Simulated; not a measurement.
An input:

```yaml
crystal:
  lattice:
    - [0.0, 1.4453254129, 1.4453254129]
    - [1.4453254129, 0.0, 1.4453254129]
    - [1.4453254129, 1.4453254129, 0.0]
  atoms:
    - { symbol: C, position: [0.0, 0.0, 0.0] }
hamiltonian:
  xc: lda
  pseudopotentials:
    kind: paw
    paw:
      C: "pseudopotentials/C.paw"
basis:
  ecutwfc: 420
  fft_grid_basis: typed
kpoints:
  mp_grid: { grid: [20, 20, 20], shift: [0, 0, 0] }
magnetization:
  spin_polarized: false
scf:
  occupations: { method: fermi_dirac, width: 0.1 }
  lower_state_search: "off"
output:
  stress: true
```

and its output:

```
Warning: the record states the generating functional pbe (its physics header spells it `PBE`), which answers neither for hamiltonian.xc's functional nor for the lda family's — results may be inconsistent (PPs are generated against a specific XC)
Engine: dft, aarch64-unknown-linux-gnu
Pseudopotentials: kind: paw
Pseudopotential: C, paw, valence charge 4, recommended cutoff 420 eV (normal) 
Functional definition: SPW92
  exchange = slater_x
  correlation = pw_c
Crystal: 1 atoms, lattice volume = 6.038 Å³
Basis set: ecut = 420 eV, 113 PW (Γ)
Bands: 6, of which v1, the nominal top of the filled ones, is band 2 counted from 1 (1 counted from 0)
Symmetry: 48 space group operations
Space group: Fm-3m (ITA 225), of the structure as read, at distance tolerance 1.8e-5 Å
k-points: 256 of 8000
Non-local potential: C, projectors of the file, l = 0: 2, l = 1: 2, l = 2: 1
PAW form: soft (Blöchl's): semilocal exchange-correlation on the pseudo side does not see the compensation charge
PAW frozen core: C, regenerated for the run's functional, and the local potential with it (the file was generated under x = pbe(κ = 0.804, μ = 0.2195149727645171), c = pbe(β = 0.06672455060314922))
PAW one-centre angular grid: C, 110 points (default); XC on 64 Gauss nodes
Initial density: superposition of atomic densities (neutral atoms: chi_scale 0, normalization atom), corrected by the library's trained network
Initial wavefunctions: pseudopotential atomic-orbital guess
Functional: x = slater, c = lda
SCF iter   1: F=—  HF=-238.307876 eV  |F-HF|=—  |Δ(HF+E_count)|=         —  Δρ=3.02e-3  dr2=1.16e-4  ethr=1.77e-3  ⟨swp⟩=4.8  Hψ=11877  notcnv=0
SCF iter   2: F=—  HF=-238.307923 eV  |F-HF|=—  |Δ(HF+E_count)|=   4.67e-5  Δρ=1.59e-3  dr2=3.81e-5  ethr=2.89e-6  ⟨swp⟩=1.2  Hψ=3632  notcnv=0
SCF iter   3: F=—  HF=-238.307969 eV  |F-HF|=—  |Δ(HF+E_count)|=   4.62e-5  Δρ=2.79e-4  dr2=2.82e-6  ethr=9.52e-7  ⟨swp⟩=2.0  Hψ=1990  notcnv=0
SCF iter   4: F=—  HF=-238.307968 eV  |F-HF|=—  |Δ(HF+E_count)|=   9.74e-7  Δρ=1.11e-4  dr2=4.47e-7  ethr=7.04e-8  ⟨swp⟩=1.0  Hψ=1492  notcnv=0
iter 5 did not close the SCF: its close was put off for the readings that it lacked (scf_convergence_deferred on its scf_iter line)
SCF iter   5: F=-238.307968 eV  HF=-238.307968 eV  |F-HF|=3.15e-10  |Δ(HF+E_count)|=   1.99e-7  Δρ=4.63e-6  dr2=7.06e-10  ethr=1.12e-8  ⟨swp⟩=2.0  Hψ=1987  notcnv=0
SCF iter   6: F=-238.307968 eV  HF=-238.307968 eV  |F-HF|=2.27e-13  |Δ(HF+E_count)|=  2.62e-10  Δρ=1.59e-7  dr2=2.98e-13  ethr=1.76e-11  ⟨swp⟩=1.0  Hψ=4262  notcnv=0
SCF 1 converged in 6 iterations: F = -238.307968 eV  dr2 = 2.98e-13
SCF converged after 6 iterations
Free energy (F): -238.307968 eV
Harris-Foulkes:  -238.307968 eV  (|F-HF|=2.27e-13)
Internal energy: -238.295615 eV  (E = F + TS)
E sigma→0 (E₀):  -238.301792 eV
Entropy (-TS):   -0.012353 eV (-12.353 meV/atom)
Fermi energy:    13.657254 eV
--- Per-component energies (eV) ---
  E_band       = 21.827499
  E_kinetic    = 82.114112
  E_local      = -34.495537  (includes V_loc(G=0)·N_el)
  E_nonlocal   = 29.581951
  E_hartree    = 4.155856
  E_xc         = -47.307559
  E_vxc        = -58.749080  (∫ρ·V_xc dr)
  E_paw        = -89.693020  (= ΣΔE_a)
  E_vpaw       = -4.935663  (= ΣTr[D̂ρ^β])
  E_aug_tail   = 0.000002  (compensation charges beyond the density's cutoff)
  E_ewald      = -182.714253
  E_core_change = 0.062833  (= ΣΔE_core)
  E_smearing   = -0.012353  (= −TS)
  E_closure    = 0.000000  (closes the sum)
  Σ components = -238.307968   (vs F -238.307968, Δ=0.00e0)
--- Stress (GPa, compression-positive) ---
       28.247732       0.000000       0.000000
        0.000000      28.247732      -0.000000
       -0.000000       0.000000      28.247732
  P = ⅓ Tr σ = 28.2477 GPa (282.477 kbar)
```

Timing: the run behind this took 0.77 s on 2 threads of Arm Neoverse N1. The host was shared, and the program was a development build.
